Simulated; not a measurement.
This is a single-point calculation with a PAW code on an ordered 6-atom cell of In2GaAs3 on the zincblende lattice (P3m1); the level of theory is r2SCAN. The cell was relaxed beforehand with r2SCAN.

Input file:
```yaml
crystal:
  lattice:
    - [4.2200977489, 0.0, 0.0]
    - [-2.1100488744, 3.654711857, 0.0]
    - [0.0, 0.0, 10.347108388]
  atoms:
    - { symbol: Ga, position: [0.0, 0.0, 0.000459672] }
    - { symbol: In, position: [0.6666666667, 0.3333333333, 0.6732884309] }
    - { symbol: In, position: [0.3333333333, 0.6666666667, 0.3277751303] }
    - { symbol: As, position: [0.6666666667, 0.3333333333, 0.9290527123] }
    - { symbol: As, position: [0.3333333333, 0.6666666667, 0.5820961416] }
    - { symbol: As, position: [0.0, 0.0, 0.2373279127] }
kpoints:
  mp_grid: { grid: [12, 12, 4] }
  band_path:
    path:
      - [0.0, 0.0, 0.0]
      - [0.5, 0.0, 0.0]
      - [0.3333333333, 0.3333333333, 0.0]
      - [0.0, 0.0, 0.5]
      - [0.5, 0.0, 0.5]
      - [0.3333333333, 0.3333333333, 0.5]
      - [0.0, 0.0, 0.05]
    npoints: 1
hamiltonian:
  xc: r2scan
scf:
  occupations: { method: fermi_dirac, width: 0.02 }
  n_extra_bands: 5
output:
  forces: true
  stress: true
  eigenvalues: true
  write_density: true
  write_potential: true
  elf: true
  volumetric_format: npy
```

Command: `dft run input.yaml --threads 4 --pin off --max-ram 6451MiB --backend cpu --events-out ev --progress --plain --runs-dir out`. It took 43 s on 4 threads of AMD EPYC (Zen 3), on a shared host; peak host memory 1.1 GiB.

What the program printed (shortened):
```
Pseudopotential: Ga, paw, valence charge 13, recommended cutoff 500 eV (meta_gga)
Pseudopotential: In, paw, valence charge 13, recommended cutoff 500 eV (meta_gga)
Pseudopotential: As, paw, valence charge 15, recommended cutoff 500 eV (meta_gga)
Functional definition: r2SCAN
Crystal: 6 atoms, lattice volume = 159.586 Å³
Basis set: ecut = 500 eV, 4075 PW (Γ)
Bands: 47, of which v1, the nominal top of the filled ones, is band 42 counted from 1 (41 counted from 0)
Symmetry: 6 space group operations
Space group: P3m1 (ITA 156)
k-points: 69 of 576 (time reversal used)
SCF 1 converged in 8 iterations: F = -29609.939172 eV  dr2 = 3.41e-8
Free energy (F): -29609.939172 eV
Internal energy: -29609.939062 eV  (E = F + TS)
E sigma→0 (E₀):  -29609.939117 eV
Entropy (-TS):   -0.000110 eV (-0.018 meV/atom)
Fermi energy:    7.490079 eV
--- Per-component energies (eV) ---
  E_band       = -1016.569394
  E_kinetic    = 910.142799
  E_local      = -10649.124581
  E_nonlocal   = -846.848537
  E_hartree    = 5228.672056
  E_xc         = -685.678578
  E_vxc        = -524.341238
  E_paw        = -15918.465751
  E_vpaw       = -394.760077
  E_vtau       = 31.026161
  E_ewald      = -7645.542226
  E_core_change = -3.094201
  E_smearing   = -0.000110
--- Forces (eV/Å), atoms counted from 1 ---
  atom   1  Ga      0.00000      0.00000      0.01924
  atom   2  In      0.00000      0.00000    -0.00863
  atom   3  In      0.00000      0.00000    -0.00526
  atom   4  As      0.00000      0.00000    -0.01746
  atom   5  As      0.00000      0.00000      0.00787
  atom   6  As      0.00000      0.00000      0.00423
--- Stress (GPa, compression-positive) ---
       -0.077915       0.000000       0.000000
        0.000000      -0.077915       0.000000
        0.000000       0.000000       0.105407
  P = ⅓ Tr σ = -0.0168 GPa (-0.168 kbar)
--- Band table (eV; the first three rows and the last of 69) ---
  k-point 0: bands = […, 6.2945, 6.7635, 6.7635, 7.2587, 7.4529, 7.4529, 7.5075, 8.5774, 9.2701, 11.4728, …]
  k-point 1: bands = […, 6.2603, 6.2603, 6.8691, 6.8691, 7.3649, 7.3649, 8.0150, 8.8877, 9.3107, 11.5775, …]
  k-point 2: bands = […, 6.2326, 6.2326, 7.0261, 7.0261, 7.2193, 7.2193, 8.0972, 9.1792, 9.3701, 11.7021, …]
  k-point 68: bands = […, 3.9941, 4.2436, 4.2737, 5.1101, 5.2211, 5.2846, 11.0496, 11.1220, 11.1607, 11.7545, …]
```

The rows of the band table are 0: (0, 0, 0) = Γ, 1: (0, 0, 1/4), 2: (0, 0, -1/2) = A, 68: (1/3, 1/3, -1/2) = H.

bands.tsv, columns around the gap (it counts bands from 0):
```tsv
# k_distance	band_37	band_38	band_39	band_40	band_41	band_42	band_43	band_44	band_45
# fermi_ev = 7.490079
# [0, 0, 0] at k_distance = 0.000000
# [0.5, 0, 0] at k_distance = 0.859601
# [0.3333333333, 0.3333333333, 0] at k_distance = 1.355891
# [0, 0, 0.5] at k_distance = 2.393872
# [0.5, 0, 0.5] at k_distance = 3.253472
# [0.3333333333, 0.3333333333, 0.5] at k_distance = 3.749763
# [0, 0, 0.05] at k_distance = 4.779271
# levels_relative_to = fermi_ev
0.000	-0.727	-0.727	-0.231	-0.037	-0.037	0.017	1.087	1.780	3.983
0.860	-2.589	-2.472	-2.354	-1.608	-1.420	1.643	1.932	2.482	2.633
1.356	-3.567	-3.497	-1.963	-1.876	-1.732	2.478	2.498	2.518	5.119
2.394	-1.258	-0.464	-0.464	-0.271	-0.271	0.607	1.689	1.880	4.212
3.253	-3.006	-2.462	-2.048	-1.152	-1.070	1.086	1.943	2.455	3.447
3.750	-3.246	-3.216	-2.380	-2.269	-2.206	3.560	3.632	3.671	4.264
4.779	-0.722	-0.722	-0.357	-0.041	-0.041	0.119	1.101	1.782	3.988
```
In order the rows are Γ, M, K, A, L, H, Γ–A (0.10).

Planar averages along the third cell vector, from rho_z.tsv and v_z.tsv (valence density with its augmentation; electrostatic potential energy of an electron, of which only differences have a meaning):

| z (Å) | ρ (e/Å³) | v_es (eV) |
| --- | --- | --- |
| 0.00 | 1.293 | 2.33 |
| 0.39 | 0.414 | 5.26 |
| 0.65 | 0.160 | 7.24 |
| 1.03 | 0.091 | 9.94 |
| 1.29 | 0.096 | 10.31 |
| 1.68 | 0.157 | 8.41 |
| 1.94 | 0.326 | 6.94 |
| 2.33 | 1.090 | 6.21 |
| 2.59 | 1.159 | 4.25 |
| 2.97 | 0.740 | -0.07 |
| 3.23 | 0.837 | -0.43 |
| 3.62 | 0.685 | 1.71 |
| 4.01 | 0.248 | 5.24 |
| 4.27 | 0.116 | 8.08 |
| 4.66 | 0.080 | 10.22 |
| 4.91 | 0.095 | 10.27 |
| 5.30 | 0.175 | 8.05 |
| 5.56 | 0.400 | 6.85 |
| 5.95 | 1.170 | 6.07 |
| 6.21 | 1.082 | 3.73 |
| 6.60 | 0.737 | -0.30 |
| 6.98 | 0.849 | 0.52 |
| 7.24 | 0.630 | 2.06 |
| 7.63 | 0.214 | 5.78 |
| 7.89 | 0.106 | 8.50 |
| 8.28 | 0.081 | 10.25 |
| 8.54 | 0.099 | 10.09 |
| 8.92 | 0.191 | 7.57 |
| 9.18 | 0.454 | 6.40 |
| 9.57 | 1.212 | 5.12 |
| 9.83 | 1.062 | 3.22 |
| 10.22 | 1.193 | 1.79 |

With r2SCAN the gap is 0.05 eV and direct, at Γ. (This is within a few times the smearing of 0.02 eV, so the filling near the edges can be smeared.) Edges are sought over the mesh and the listed points. The mean stress is close to zero (-0.02 GPa).

No spin polarisation. The prototype was imposed, so other structures may be more stable.

Spin-orbit coupling is left out, which matters wherever the heavy atoms make up the band edges.
